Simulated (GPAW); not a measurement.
Crystal: NbW.

```
Nb W
1.0
     0.00000    2.67328    2.67328
     2.67328    0.00000    2.67328
     2.67328    2.67328    0.00000
Nb W
1 1
Direct
  0.00000 0.00000 0.00000
  0.50000 0.50000 0.50000
```

The cell was built by a generator and needn't be a form met in nature.

- Program: GPAW 26.7.0
- Task: relaxation of cell and atoms
- Functional: PBEsol
- Potentials or basis: PAW data sets generated in the run's folder for this functional
- Cutoff: 600 eV
- Basis: pw
- k mesh: 6 × 6 × 6
- Occupations: fermi-dirac, width 0.05 eV
- Spin: no spin polarisation

At the start: pressure -5.5 GPa; volume 19.10 Å³/atom.

Problem. Where does the relaxation end?

Solution. Over 3 steps the energy falls by 11.9 meV/atom and the volume is 18.46 Å³/atom (-3.4 %); space group Fm-3m (No. 225, to 0.05 Å).

The path:
| step | energy change (eV) | largest force (eV/Å) | pressure (GPa) | volume (Å³) |
| --- | --- | --- | --- | --- |
| 1 | 0.0000 | 0.0000 | -5.51 | 38.21 |
| 2 | -0.0152 | 0.0000 | -3.30 | 37.68 |
| 3 | -0.0238 | 0.0000 | 0.14 | 36.91 |

Final structure:
```xyz
2
Lattice="0.0000 2.6428 2.6428 2.6428 0.0000 2.6428 2.6428 2.6428 0.0000" Properties=species:S:1:pos:R:3 pbc="T T T"
Nb    0.0000    0.0000    0.0000
W     2.6428    2.6428    2.6428
```

Caveat: the real-space grid changes only in steps as the cell moves.

Time and hardware: the PBEsol cell relaxation behind this (2 atoms in its input) needed 40 s of wall time on one thread of Arm Neoverse V2. The host was shared with other jobs.
